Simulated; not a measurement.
PtSe2 as a 1T monolayer was relaxed with 5 functionals in a PAW code, cell and atoms free, the symmetry of the start kept (meshes: PBE 12×12×1, r2SCAN 12×12×1, PBEsol 12×12×1, LDA 12×12×1, HSE06 6×6×1). All values are calculated for a non-magnetic cell, which may be hypothetical.

The r2SCAN result:
```
Pt Se
1.0
     3.70279    0.00000    0.00000
    -1.85139    3.20671    0.00000
     0.00000    0.00000   30.06206
Pt Se
1 2
Direct
  0.00000 0.00000 0.29938
  0.33333 0.66667 0.34324
  0.66667 0.33333 0.25553
```
Periodic in the plane only; c spans the vacuum.

The sheet's in-plane cell has a = 3.703 Å, b = 3.703 Å (γ = 120.0°), and its outermost atoms lie 2.64 Å apart along the normal. Pt is surrounded by 6 Se at 2.51 Å; Se is surrounded by 3 Pt at 2.51 Å.

**Question.** How does the cell change with PBEsol?

**Answer.** a = 3.700 Å; the area differs by -0.1 % from r2SCAN's. Around Pt lie 6 Se at 2.50 Å; around Se lie 3 Pt at 2.50 Å.

**Question.** What lattice does HSE06 give?

**Answer.** a = 3.694 Å; the area differs by -0.5 % from r2SCAN's. Around Pt lie 6 Se at 2.50 Å; around Se lie 3 Pt at 2.50 Å.

**Question.** Held at the r2SCAN cell, what mean stress does LDA find, and does its sign point to its own minimum?

**Answer.** Yes. LDA -2.31 N/m, and its relaxed area is -1.6 % from r2SCAN's. Compression counts positive, so a positive stress asks for a larger cell.

Wall-clock times with 3 atoms in the input: LDA single point, 4.2 s; PBE band structure, 6.6 s; LDA relaxation, 16 s; PBEsol relaxation, 19 s; PBE relaxation, 21 s; r2SCAN relaxation, 38 s; HSE06 relaxation, 5.4 min. They ran on 4 threads of Arm Neoverse V1. The times give a sense of scale, and aren't a controlled comparison. The hosts were shared with other jobs. The program was a development build.
